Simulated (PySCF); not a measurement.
Order these species by their calculated properties.

All species are isolated and taken at one optimised geometry, non-relativistic unless stated. Electronic properties by PySCF.

Dipoles, sizes and rotational constants follow the conformer. The torsions of the flexible species, by atom-mapped SMILES:
- `[F:1][C@@H:2]1[S:3][CH2:4][C@H:5]1[C:6]([F:7])([F:8])[F:9]`: C4–C5–C6–F7 56°
- `[CH3:1][O:2][Si@@H:3]([PH2:4])[O:5][SiH3:6]`: C1–O2–Si3–P4 -165°, O2–Si3–O5–Si6 -54°, H–P4–Si3–O2 -174°, H–P4–Si3–O2 -80°
- `[F:1][C:2]([F:3])([F:4])[CH2:5][c:6]1[cH:7][nH+:8][cH:9][nH:10]1`: F1–C2–C5–C6 179°, C2–C5–C6–C7 -114°
- `[O:1]=[C:2]([O-:3])[CH:4]=[C:5]=[S:6]`: O1–C2–C4–C5 92°
- `[O:1]=[CH:2][C@@H:3]([F:4])[O:5][CH:6]([F:7])[F:8]`: O1–C2–C3–F4 130°, C2–C3–O5–C6 176°, C3–O5–C6–F7 -68°

The conformers of `FC1O[C@@H](F)[C@H](F)O1` and `FC(F)O[C@@H]1C=CC[SiH2]1` aren't listed.

(1) Rank by lowest triplet excitation (Tamm–Dancoff), highest first (TDA PBE0/def2-SVPD at GFN2-xTB geometries).
A. `CC1=CC1`
B. `FC1O[C@@H](F)[C@H](F)O1`
C. `F[C@@H]1SC[C@H]1C(F)(F)F`
D. `FC(F)(F)CC1=C[NH+]=CN1`
E. `CO[Si@@H](P)O[SiH3]`
F. `Cc1nc(Cl)nnc1C#N`

(2) Rank by lowest singlet excitation, highest first (TDDFT PBE0/def2-SVPD at GFN2-xTB geometries).
A. `F[C@@H]1SC[C@H]1C(F)(F)F`
B. `FC(F)O[C@@H]1C=CC[SiH2]1`
C. `Cc1nc(Cl)nnc1C#N`
D. `CO[Si@@H](P)O[SiH3]`

(3) By how much do the two ends of that ranking differ?

(4) Rank by smallest rotational constant, lowest first (GFN2-xTB).
A. `C1[C@H]2C[C@@H]12`
B. `C1=CCC1`
C. `CC1=CC1`
D. `F[C@H](C=O)OC(F)F`
E. `CC1=C(C#N)N=NC(Cl)=N1`
F. `O=S(=O)(F)F`
G. `[O-]C(=O)C=C=S`
H. `CO[Si@@H](P)O[SiH3]`

(5) By how much do the two ends of that ranking differ?

(6) Rank by static isotropic polarisability, highest first (PBE0/def2-SVPD at GFN2-xTB geometries).
A. `FC(F)(F)Cc1c[nH+]c[nH]1`
B. `FC(F)O[C@@H]1C=CC[SiH2]1`
C. `CO[Si@@H](P)O[SiH3]`
D. `CC1=CC1`
E. `FC1O[C@@H](F)[C@H](F)O1`
F. `Cc1nc(Cl)nnc1C#N`

(7) Rank by HOMO–LUMO gap, lowest first (PBE0/def2-SVPD at GFN2-xTB geometries).
A. `C#CCC`
B. `CO[Si@@H](P)O[SiH3]`
C. `[nH+]1c[nH]c(CC(F)(F)F)c1`
D. `FC1O[C@@H](F)[C@H](F)O1`
E. `F[C@@H]1SC[C@H]1C(F)(F)F`
F. `Cc1nc(Cl)nnc1C#N`
G. `FC(F)O[C@@H]1C=CC[SiH2]1`

(8) By how much do the two ends of that ranking differ?

(9) Rank by HOMO energy, lowest first (PBE0/def2-SVPD at GFN2-xTB geometries).
A. `CO[Si@H](O[SiH3])P`
B. `FC1O[C@@H](F)[C@H](F)O1`
C. `CC1=CC1`
D. `FC(F)O[C@@H]1C=CC[SiH2]1`
E. `Clc1nnc(C#N)c(n1)C`
F. `FC(F)(F)Cc1c[nH+]c[nH]1`
G. `O=C[C@@H](F)OC(F)F`

Answers

(1) B (9.00 eV), E (5.56 eV), D (4.44 eV), C (4.26 eV), A (4.12 eV), F (2.27 eV).

(2) B (6.38 eV), D (6.21 eV), A (4.79 eV), C (2.96 eV).

(3) By 3.42 eV, between `FC(F)O[C@@H]1C=CC[SiH2]1` and `Cc1nc(Cl)nnc1C#N`.

(4) E (0.581 GHz), H (0.909 GHz), D (1.045 GHz), G (1.379 GHz), F (4.761 GHz), C (5.238 GHz), B (6.979 GHz), A (8.587 GHz).

(5) By 8.006 GHz, between `C1[C@H]2C[C@@H]12` and `Cc1nc(Cl)nnc1C#N`.

(6) F (99.2 au), C (96.0 au), B (88.5 au), A (67.0 au), D (46.4 au), E (44.2 au).

(7) F (4.69 eV), E (6.58 eV), C (6.93 eV), B (7.28 eV), G (7.48 eV), A (8.40 eV), D (10.65 eV).

(8) By 5.96 eV, between `FC1O[C@@H](F)[C@H](F)O1` and `Cc1nc(Cl)nnc1C#N`.

(9) F (-12.63 eV), B (-9.96 eV), G (-8.55 eV), E (-7.76 eV), D (-7.60 eV), A (-7.41 eV), C (-6.83 eV).

Cost: 13 timed runs behind this (inputs of 5 to 17 atoms) took 6.4 s to 2.1 min of wall time each (median 29 s), on one thread of various AMD EPYC, Arm Neoverse and Intel Xeon processors (where recorded). Some hosts were shared, so the times are rough.
